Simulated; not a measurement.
Below is a relaxed structure of Al2GaN3. The cell was found from a structure generator's guess, not taken from experiment.

Method: DFT PBE, scalar-relativistic, plane waves, PAW. Cutoff 420 eV, Γ-centred mesh, Gaussian smearing, no spin polarisation.

```
CELL_PARAMETERS angstrom
5.46853 0.00000 0.00000
-2.73426 4.73588 0.00000
0.00000 0.00000 5.10316
ATOMIC_POSITIONS crystal
Al 0.66880 0.00000 0.99726
Al 0.33120 0.33120 0.99726
Al 0.00000 0.66880 0.99726
Al 0.00000 0.00000 0.49864
Ga 0.66667 0.33333 0.49852
Ga 0.33333 0.66667 0.49852
N 0.67553 0.00000 0.37155
N 0.32447 0.32447 0.37155
N 0.00000 0.67553 0.37155
N 0.00000 0.00000 0.87386
N 0.66667 0.33333 0.88702
N 0.33333 0.66667 0.88702
```

The zero of energy is the elements' standard structures at the same level (N₂ as a molecule); no fitted shifts are applied.

(1) What space group does it have?

(2) How far does it lie from the elements in energy?

(3) Is it a metal?

Results:

(1) P31m (No. 157), with Al and Ga ordered on wurtzite sites. Conventional cell: a = 5.469 Å, c = 5.103 Å. Al on a site of symmetry m is surrounded by 4 N at 1.91–1.92 Å; Al on a site of symmetry 3m has 4 N at 1.89–1.91 Å; Ga is surrounded by 4 N at 1.96–1.98 Å; N on a site of symmetry m is surrounded by 2 Al at 1.89–1.91 Å and 2 Ga at 1.96 Å; 2 more sites not described.

(2) −1.054 eV/atom. It lies below the elements, which doesn't yet make it stable against other compounds or structures.

(3) No, the gap on the 6×6×6 mesh is 3.20 eV.

The last run used a 6×6×6 mesh for its 12-atom cell and Gaussian smearing of 0.02 eV. Kohn–Sham gaps at this level usually fall short of measured ones. Symmetry constrained the relaxation, so the result can be a saddle point.

Wall time of the runs with 12 atoms in the input, where recorded: PBE single point, 2.8 s; PBE cell relaxation, 8.2 s. They ran on 4 threads of Intel Xeon 6975P-C (Granite Rapids). Launch command: `dft run input.yaml --threads 4 --pin off --max-ram 8192MiB --backend cpu --events-out ev --progress --plain --runs-dir out`. Each time covers all that its run computed. The hosts were shared with other jobs. The program was a development build.
